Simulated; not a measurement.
**Ga₇As: start and end of a relaxation**

The cell of Ga₇As is invented: species swapped into a database cell of Mg7Sc (Fm-3m, No. 225), with Ga on the Mg sites and As on the Sc sites. Lengths were set from tabulated atomic sizes, so they are only a guess.

start.xyz

```xyz
8
Lattice="0.0000 4.6791 4.6791 4.6791 0.0000 4.6791 4.6791 4.6791 0.0000" Properties=species:S:1:pos:R:3 pbc="T T T"
Ga    4.6791    4.6791    4.6791
Ga    2.3395    2.3395    0.0000
Ga    2.3395    4.6791    2.3395
Ga    4.6791    2.3395    2.3395
Ga    2.3395    2.3395    4.6791
Ga    2.3395    0.0000    2.3395
Ga    0.0000    2.3395    2.3395
As    0.0000    0.0000    0.0000
```

All numbers below come from DFT PBE, scalar-relativistic, plane waves, PAW. Cutoff 420 eV, Gaussian smearing, Γ-centred meshes. Cell and atoms relax first on a coarse mesh, the cell is then made exact in the group found at 0.06 to 0.08 Å, and last on a converged mesh; the steps can't lower the symmetry of their start. No spin polarisation.

end.xyz

```xyz
8
Lattice="0.0000 4.2487 4.2487 4.2487 0.0000 4.2487 4.2487 4.2487 0.0000" Properties=species:S:1:pos:R:3 pbc="T T T"
Ga    4.2487    4.2487    4.2487
Ga    2.1243    2.1243    0.0000
Ga    2.1243    4.2487    2.1243
Ga    4.2487    2.1243    2.1243
Ga    2.1243    2.1243    4.2487
Ga    2.1243    0.0000    2.1243
Ga    0.0000    2.1243    2.1243
As    0.0000    0.0000    0.0000
```

The symmetry stays Fm-3m (No. 225). The volume per atom shrinks by 25.1 %, from 25.6 to 19.2 Å³. The shortest distance goes from 3.31 Å (Ga–As and Ga–Ga) to 3.00 Å (Ga–As and Ga–Ga).

```json
{
  "Volume per atom": "19.17 Å³",
  "Density": "6.09 g/cm³",
  "Energy over the elements": "+0.04 eV/atom",
  "Gap on the 6×6×6 mesh of the 8-atom cell": "0 eV (a metal)"
}
```

Energies over the elements count from the elements' standard structures at the same level, with no fitted energy shifts. The separate elements lie lower, so it is unstable against them.

The last run used Gaussian smearing of 0.10 eV. The reference form of As is held partly by dispersion forces, which this level lacks. With its atoms moved at random it went lower on a coarse mesh, which no converged run confirmed.

Cost: of two of the runs behind this (PBE cell relaxation; inputs of 8 atoms), the shorter took 22 s of wall time and the longer 50 s, on one thread of Arm Neoverse V2. Launch command: `dft run input.yaml --threads 1 --pin off --max-ram 2560MiB --backend cpu --events-out ev --progress --plain --runs-dir out`. The hosts were shared, and the program was a development build.
